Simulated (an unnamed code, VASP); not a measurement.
# TiTe, level by level in two programs

```xyz
2
Lattice="0.0000 3.3106 3.3106 3.3106 0.0000 3.3106 3.3106 3.3106 0.0000" Properties=species:S:1:pos:R:3 pbc="T T T"
Ti    0.0000    0.0000    0.0000
Te    1.6553    1.6553    1.6553
```

The cell comes from a database or a generator and needn't be the stable form of this composition.

Single points on this cell with VASP 6.6.1 and the unnamed code. Each row is one pair of runs. Alike in all rows: VASP's potentials, cutoff: VASP PAW PBE potentials, release 64 (Ti_sv, Te), 520 eV; the unnamed code's potentials, cutoff: unnamed-code PAW, 420 eV.

```csv
level,spin,k mesh,smearing,"gap on the k mesh at the Fermi level (eV), VASP","gap on the k mesh at the Fermi level (eV), the unnamed code","pressure (GPa), VASP","pressure (GPa), the unnamed code","net moment per atom (μB), VASP","net moment per atom (μB), the unnamed code"
PBE,"collinear, ferromagnetic start",5 × 5 × 5,"gaussian, width 0.05 eV",none,none,-6.4,-5.4,0.00,0.00
PBE+U (Ti d U = 6 eV),"collinear, ferromagnetic start",5 × 5 × 5,"gaussian, width 0.05 eV",?,2.69,?,3.2,?,1.00
PBE+U (Ti d U = 6 eV),"collinear, random start",5 × 5 × 5,"gaussian, width 0.05 eV",2.31,2.69,2.6,3.2,1.00,1.00
PBE,off,7 × 7 × 7,"fermi-dirac, width 0.05 eV",none,none,-6.2,-6.2,-,-
```

Q: Fill in what VASP gave in row 2.

A: gap on the k mesh at the Fermi level (eV): 2.32; pressure (GPa): 2.5; net moment per atom (μB): 1.00.

A gap of «none» marks a metal or a gap that the smearing closes.

Caveats: the total moment is fixed, so each spin has its own Fermi level (some rows); spin-orbit coupling is left out, which moves the levels of the heavy elements (some rows); the U is typed as a test and isn't derived for this compound (some rows); an odd mesh through Γ misses points on the zone boundary, where band edges often lie (VASP); the thresholds are loose for stress (unnamed code); the magnetic or orbital state may not be the lowest (unnamed code); odd divisions of the mesh miss points on the zone boundary, where band edges often lie, so the gap on the mesh can be too wide (unnamed code).

Wall times: PBE+U single point in the unnamed code (2 runs), 10 to 11 s each on 2 threads; PBE single point in the unnamed code (2 runs), 2.4 to 19 s each on 1 to 2 threads. They ran on various Arm Neoverse and Intel Xeon processors. The times give a sense of scale, and aren't a controlled comparison. The hosts were shared, so the times are rough. The unnamed code was a development build.
